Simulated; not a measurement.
## What DFT gives for BiPS₄

```xyz
6
Lattice="0.0667 5.7897 0.1519 5.6829 0.0667 -0.0838 2.9423 2.8058 -4.4746" Properties=species:S:1:pos:R:3 pbc="T T T"
S     4.7640    4.1863   -3.3107
S     1.3451    4.0526   -1.0630
S     6.9793    7.1657   -3.2637
S     4.3752    1.7896   -1.1985
Bi    5.5964    0.1335   -0.1893
P     5.7730    2.9423   -2.2862
```

Level: PBE, no spin polarisation; 420 eV; 4×4×4 Γ-centred mesh; tetrahedron occupations; fixed geometry.

**Forces.** The largest is on S4: 5.00 eV/Å, components (-2.64, 3.62, -2.21). It makes 74° with the line to a nearest neighbour, P6 at 2.11 Å.
**Band edges.** Within 0.7 eV of the edges, the states project mainly on S p (77 %) and Bi s (15 %) below the gap and on S p (44 %), Bi p (23 %) and P s (15 %) above it.
**Electronic structure.** The gap is 0.72 eV, indirect (the least direct gap found is 1.29 eV).
**Stress.** The pressure is 11.5 GPa (compression positive), so with the atoms held at these fractions the cell would first expand; the forces are large, so a full relaxation may end otherwise. The principal stresses 4.0, 8.2, 22.3 GPa differ, so its shape would change too.

Origin: a cell with some sites substituted, so it need not be a known compound. Caveats: empty levels are not fully converged; no spin-orbit coupling, which can shift this gap by tenths of an eV; atoms or cell far from equilibrium; forces and stress under tetrahedra may miss the slope of the energy.

The run behind this (6 atoms in its input) needed 12 s of wall time on 2 threads (processor not recorded). The program was a development build.
